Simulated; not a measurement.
input.yaml

```yaml
crystal:
  lattice:
    - [-1.9928650614, 1.9928650614, 1.9928650614]
    - [1.9928650614, -1.9928650614, 1.9928650614]
    - [1.9928650614, 1.9928650614, -1.9928650614]
  atoms:
    - { symbol: Bi, position: [0.0, 0.0, 0.0] }
hamiltonian:
  xc: pbe
  pseudopotentials:
    kind: paw_fr
    paw:
      Bi: "pseudopotentials/Bi.paw"
basis:
  ecutwfc: 420
  fft_grid_basis: typed
kpoints:
  mp_grid: { grid: [11, 11, 11], shift: [0, 0, 0] }
magnetization:
  noncollinear: true
  spin_orbit: true
scf:
  occupations: { method: fermi_dirac, width: 0.1 }
```

Terminal output

```
Engine: dft, x86_64-unknown-linux-gnu
Pseudopotentials: kind: paw_fr
Pseudopotential: Bi, paw_fr, valence charge 15, recommended cutoff 420 eV (normal) 
Functional definition: PBE
  parameter kappa = 0.804
  parameter beta = 0.06672455060314922
  exchange = pbe_x(kappa = kappa, mu = beta*pi^2/3)
  correlation = pbe_c(beta = beta)
non-collinear run that drives no moment, with spin-orbit: no starting moment large enough to seed its density (crystal.atoms[].spin), no starting occupations that ask for one, no magnetisation constraint and no magnetic field, so the semilocal B_xc is pinned to zero
Crystal: 1 atoms, lattice volume = 31.659 Å³
Basis set: ecut = 420 eV, 627 PW (Γ)
Bands: 24, of which v1, the nominal top of the filled ones, is band 15 counted from 1 (14 counted from 0)
Symmetry: 48 space group operations + 48 with time reversal
Magnetic group: BNS 229.141 (UNI 1643), of the structure as read, at distance tolerance 3.2e-5 Å
k-points: 56 of 1331
Projection manifold: j_resolved (fully-relativistic pseudo-atomic orbitals)
Non-local potential: Bi, projectors of the file, l = 0: 2, l = 1: 4, l = 2: 4, l = 3: 4
PAW form: soft (Blöchl's): semilocal exchange-correlation on the pseudo side does not see the compensation charge
PAW one-centre angular grid: Bi, 590 points (default); XC on 96 Gauss nodes
Initial density: superposition of atomic densities (chi_scale 0.1, normalization cell)
Initial wavefunctions: pseudopotential atomic-orbital guess
Functional: x = pbe(κ = 0.804, μ = 0.2195149727645171), c = pbe(β = 0.06672455060314922)
SCF iter   1: F=—  HF=-12438.313051 eV  |F-HF|=—  |Δ(HF+E_count)|=         —  Δρ=4.19e-3  dr2=5.25e-3  dr2_m=0.00e0 (ungated)  ethr=3.10e-3  |M|=0.00e0 ∫|m|=0.00e0 μB  |m|>n=0.0e0 m-floor=0.0e0 τ_xc=0.0e0  β_m=0.30  ⟨swp⟩=7.9  Hψ=3991  notcnv=0  defer=54
spin=Noncollinear: Kerker preconditioning applied to the charge; magnetization (m_x, m_y, m_z) channels mix plain (no charge-response kernel on spin).
SCF iter   2: F=—  HF=-12438.313667 eV  |F-HF|=—  |Δ(HF+E_count)|=   6.16e-4  Δρ=3.62e-3  dr2=4.60e-3  dr2_m=0.00e0 (ungated)  ethr=3.50e-5  |M|=0.00e0 ∫|m|=0.00e0 μB  |m|>n=0.0e0 m-floor=0.0e0 τ_xc=0.0e0  β_m=0.59  ⟨swp⟩=1.5  Hψ=940  notcnv=0  defer=86
SCF iter   3: F=—  HF=-12438.314575 eV  |F-HF|=—  |Δ(HF+E_count)|=   9.08e-4  Δρ=1.79e-3  dr2=6.03e-4  dr2_m=0.00e0 (ungated)  ethr=3.07e-5  |M|=0.00e0 ∫|m|=0.00e0 μB  |m|>n=0.0e0 m-floor=0.0e0 τ_xc=0.0e0  β_m=0.55  ⟨swp⟩=2.0  Hψ=1019  notcnv=0  defer=86
SCF iter   4: F=—  HF=-12438.314642 eV  |F-HF|=—  |Δ(HF+E_count)|=   6.71e-5  Δρ=1.16e-3  dr2=3.52e-4  dr2_m=0.00e0 (ungated)  ethr=4.02e-6  |M|=0.00e0 ∫|m|=0.00e0 μB  |m|>n=0.0e0 m-floor=0.0e0 τ_xc=0.0e0  β_m=0.78  ⟨swp⟩=1.0  Hψ=598  notcnv=0  defer=86
SCF iter   5: F=—  HF=-12438.314419 eV  |F-HF|=—  |Δ(HF+E_count)|=   2.23e-4  Δρ=1.23e-4  dr2=4.72e-6  dr2_m=0.00e0 (ungated)  ethr=2.35e-6  |M|=0.00e0 ∫|m|=0.00e0 μB  |m|>n=0.0e0 m-floor=0.0e0 τ_xc=0.0e0  β_m=0.89  ⟨swp⟩=2.0  Hψ=1019  notcnv=0  defer=86
SCF iter   6: F=—  HF=-12438.314421 eV  |F-HF|=—  |Δ(HF+E_count)|=   1.50e-6  Δρ=3.97e-5  dr2=7.14e-7  dr2_m=0.00e0 (ungated)  ethr=3.14e-8  |M|=0.00e0 ∫|m|=0.00e0 μB  |m|>n=0.0e0 m-floor=0.0e0 τ_xc=0.0e0  β_m=0.94  ⟨swp⟩=2.9  Hψ=1049  notcnv=0  defer=86
SCF iter   7: F=—  HF=-12438.314420 eV  |F-HF|=—  |Δ(HF+E_count)|=   1.70e-7  Δρ=2.54e-5  dr2=2.79e-7  dr2_m=0.00e0 (ungated)  ethr=4.76e-9  |M|=0.00e0 ∫|m|=0.00e0 μB  |m|>n=0.0e0 m-floor=0.0e0 τ_xc=0.0e0  β_m=0.97  ⟨swp⟩=1.0  Hψ=598  notcnv=0  defer=86
SCF iter   8: F=-12438.314420 eV  HF=-12438.314420 eV  |F-HF|=5.51e-8  |Δ(HF+E_count)|=   1.04e-7  Δρ=1.20e-5  dr2=5.96e-8  dr2_m=0.00e0 (ungated)  ethr=6.67e-10  |M|=0.00e0 ∫|m|=0.00e0 μB  |m|>n=0.0e0 m-floor=0.0e0 τ_xc=0.0e0  ⟨swp⟩=1.1  Hψ=1926  notcnv=0
SCF 1 converged in 8 iterations: F = -12438.314420 eV  dr2 = 5.96e-8
SCF converged after 8 iterations
Magnetization: |M| = 0.0000 μB,  M = (+0.0000, +0.0000, +0.0000) μB
Absolute magnetization: 0.0000 μB (∫|m|)
  site 0: m = (+0.0000, +0.0000, +0.0000) μB, |m| = 0.0000 μB  (R = 1.42 Å)
Free energy (F): -12438.314420 eV
Harris-Foulkes:  -12438.314420 eV  (|F-HF|=5.51e-8)
Internal energy: -12438.291636 eV  (E = F + TS)
E sigma→0 (E₀):  -12438.303028 eV
Entropy (-TS):   -0.022784 eV (-22.784 meV/atom)
Fermi energy:    11.292007 eV
--- Per-component energies (eV) ---
  E_band       = -83.780808
  E_kinetic    = 303.722290
  E_local      = -1415.890823  (includes V_loc(G=0)·N_el)
  E_nonlocal   = 560.888757
  E_hartree    = 449.842710
  E_xc         = -151.858575
  E_vxc        = -144.731379  (∫ρ·V_xc dr)
  E_paw        = -10705.865602  (= ΣΔE_a)
  E_vpaw       = -287.444330  (= ΣTr[D̂ρ^β])
  E_aug_tail   = -0.000381  (compensation charges beyond the density's cutoff)
  E_ewald      = -1479.130011
  E_smearing   = -0.022784  (= −TS)
  E_closure    = 0.000000  (closes the sum)
  Σ components = -12438.314420   (vs F -12438.314420, Δ=0.00e0)
```

The run behind this took 12 s on one thread (processor not recorded). The program was a development build.
